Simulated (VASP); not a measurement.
The system is CuO.

```
Cu O
1.0
     2.83633    0.00000    0.00000
    -1.41816    2.45633    0.00000
     0.00000    0.00000    2.76811
Cu O
1 1
Direct
  0.00000 0.00000 0.00000
  0.66667 0.33333 0.50000
```

Measurements of this composition are mostly on another form, of space group No. 15.

* Program: VASP 6.6.1
* Task: relaxation of cell and atoms
* Functional: r2SCAN
* Potentials or basis: VASP PAW PBE potentials, release 64 (Cu, O)
* Cutoff: 600 eV
* k mesh: 11 × 11 × 10
* Occupations: gaussian, width 0.05 eV
* Spin: no spin polarisation

At the start: pressure -7.3 GPa; volume 9.64 Å³/atom.

Problem. How do energy, volume and symmetry change on relaxing?

Solution. Over 5 steps the energy falls by 19.2 meV/atom and the volume is 9.32 Å³/atom (-3.3 %); space group P-6m2 (No. 187, to 0.05 Å).

Step by step:
```
step  energy change (eV)  largest force (eV/Å)  pressure (GPa)  volume (Å³)
   1              0.0000                0.0000           -7.33        19.29
   2             -0.0272                0.0000            6.38        18.07
   3             -0.0343                0.0000            1.66        18.43
   4             -0.0382                0.0000            0.34        18.60
   5             -0.0384                0.0000            0.00        18.64
```

Final structure:
```
Cu O
1.0
     2.84596    0.00000    0.00000
    -1.42298    2.46468    0.00000
     0.00000    0.00000    2.65790
Cu O
1 1
Direct
  0.00000 0.00000 0.00000
  0.66667 0.33333 0.50000
```

Caveat: the PAW data sets were made with another functional, which shifts forces and pressure a little; an odd number of electrons without spin polarisation forces a metal; a magnetic or distorted state may lie lower; the run has no spin polarisation.

Cost: the r2SCAN cell relaxation behind this (2 atoms in its input) took 3.7 min (wall time) on one MPI rank of Intel Xeon Platinum 8488C (Sapphire Rapids). The command was `mpirun -np 1 vasp_std > vasp.out`. The host was shared with other jobs, which can slow a run.
